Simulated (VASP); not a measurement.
# CdTe: density of states

CdTe, F-43m (no. 216), 2 atoms in the cell. RSCAN; PAW potentials Te, Cd (PBE set).

What the run is for: density of states.

## Input

INCAR:
```
SYSTEM = CdTe
ALGO = Normal ; EDIFF = 1E-6
EFERMI = MIDGAP ; ENCUT = 550
GGA_COMPAT = .FALSE. ; ISMEAR = -5
KPAR = 2 ; LASPH = .TRUE.
LCHARG = .FALSE. ; LMIXTAU = .TRUE.
LORBIT = 11 ; LREAL = .FALSE.
LWAVE = .FALSE. ; METAGGA = RSCAN
NBANDS = 25 ; NEDOS = 4001
NELM = 120 ; PREC = Accurate
```

KPOINTS:
```
Automatic mesh
0
Gamma
  17 17 17
  0 0 0
```

POSCAR:
```
CdTe
1.0
    0.0000000000      3.2050000000      3.2050000000
    3.2050000000      0.0000000000      3.2050000000
    3.2050000000      3.2050000000      0.0000000000
Te Cd
1 1
Direct
    0.7500000000      0.7500000000      0.7500000000
    0.0000000000      0.0000000000      0.0000000000
```

Commands:
```
cat potpaw_PBE.64/Te/POTCAR potpaw_PBE.64/Cd/POTCAR > POTCAR
mpirun -np 2 vasp_std > vasp.out
```

## Result

- Gap on the mesh (eV): 1.337
- Fermi level (eV): 3.048

Limits: Spin-orbit coupling is off, though it shifts bands of the heavy elements by a tenth of an eV or more.

VASP 6.6.1 took 334 s on 2 cores (Intel Xeon Platinum 8488C (Sapphire Rapids)), a shared host.
